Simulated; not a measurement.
This log comes from an electronic-structure code, run on SrO, h-MgO type. The starting cell comes from a relaxation with PBEsol.

Starting structure:
```cif
data_structure
_symmetry_space_group_name_H-M 'P 1'
_symmetry_Int_Tables_number 1
_cell_length_a 4.2349
_cell_length_b 4.2349
_cell_length_c 5.1097
_cell_angle_alpha 90.000
_cell_angle_beta 90.000
_cell_angle_gamma 120.000
_cell_volume 79.36
loop_
_atom_site_label
_atom_site_type_symbol
_atom_site_fract_x
_atom_site_fract_y
_atom_site_fract_z
_atom_site_occupancy
Sr1 Sr 0.33333 0.66667 0.25000 1
Sr2 Sr 0.66667 0.33333 0.75000 1
O1 O 0.66667 0.33333 0.25000 1
O2 O 0.33333 0.66667 0.75000 1
```

What the program printed (shortened):
```
Pseudopotential: Sr, paw, valence charge 10, recommended cutoff 500 eV
Pseudopotential: O, paw, valence charge 6, recommended cutoff 500 eV
Crystal: 4 atoms, lattice volume = 79.362 Å³
Basis set: ecut = 500 eV, 2005 PW (Γ)
Bands: 20, of which v1, the nominal top of the filled ones, is band 16 counted from 1 (15 counted from 0)
Symmetry: 24 space group operations
Space group: P63/mmc (ITA 194)
k-points: 21 of 144
rVV10 density: all electrons in the spheres
preconditioner: auto → Resta (q_TF=auto, 2.345 Å⁻¹)  ε∞=3.1  [insulator: Δε(μ)=3.220 eV  σ=0.030 eV  ℏωp=22.1 eV]
relax step 1: F+E_penalty+E_count = -8250.24937770 eV  P = +1.034 GPa  Ω = 79.362 Å³
relax step 2: F+E_penalty+E_count = -8250.25014042 eV  P = -0.780 GPa  Ω = 81.226 Å³
relax step 3: F+E_penalty+E_count = -8250.25243720 eV  P = -0.016 GPa  Ω = 80.416 Å³
relax step 4: F+E_penalty+E_count = -8250.25244976 eV  P = +0.004 GPa  Ω = 80.398 Å³
relax step 5: F+E_penalty+E_count = -8250.25269180 eV  P = +0.002 GPa  Ω = 80.398 Å³  (SCF on a basis re-selected at this cell)
Free energy (F): -8250.252692 eV
Fermi energy:    7.243389 eV
--- Stress (GPa, compression-positive) ---
        0.014091       0.000000       0.000000
        0.000000       0.014091       0.000000
        0.000000       0.000000      -0.022682
  P = ⅓ Tr σ = 0.0018 GPa (0.018 kbar)
--- Relaxed structure (4 steps of the walk, 4 accepted, 1 SCFs on fresh bases) ---
  F+E_penalty+E_count = -8250.25269180 eV
  cell:  # Å, volume = 80.3980 Å³
    - [4.253997, 0.000000, 0.000000]
    - [-2.126998, 3.684069, 0.000000]
    - [0.000000, 0.000000, 5.130033]
  atoms:
    - { symbol: Sr, position: [0.333333, 0.666667, 0.250000] }
    - { symbol: Sr, position: [0.666667, 0.333333, 0.750000] }
    - { symbol: O, position: [0.666667, 0.333333, 0.250000] }
    - { symbol: O, position: [0.333333, 0.666667, 0.750000] }
```

Task: Write the input file that gave this output.

Result:
```yaml
crystal:
  # lattice and atoms as above
kpoints:
  mp_grid: { grid: [6, 6, 4] }
hamiltonian:
  xc: r2scan
  dispersion: rvv10
scf:
  occupations: { method: fermi_dirac, width: 0.03 }
relax:
  f_tol: 0.01
  cell: {}
  max_steps: 120
```
The cutoff of 500 eV is the one that these potentials recommend for a meta-GGA. The relax steps with a changing cell volume need the relax block with cell. Close relatives of this functional can't be ruled out from these lines alone. Keys that aren't typed take their defaults; thresholds and the kind of smearing can't be read off these lines.

Run as `dft run input.yaml --threads 2 --pin off --max-ram 2211MiB --backend cpu --events-out ev --progress --plain --runs-dir out`. Wall time 41 s on 2 threads of Intel(R) Xeon(R) Processor @ 2.50GHz (Skylake/Cascade Lake), on a shared host, load about 0.9 per core; peak host memory 0.65 GiB.

Computed, not measured; no magnetism was allowed, and whether the structure is a known phase isn't checked.
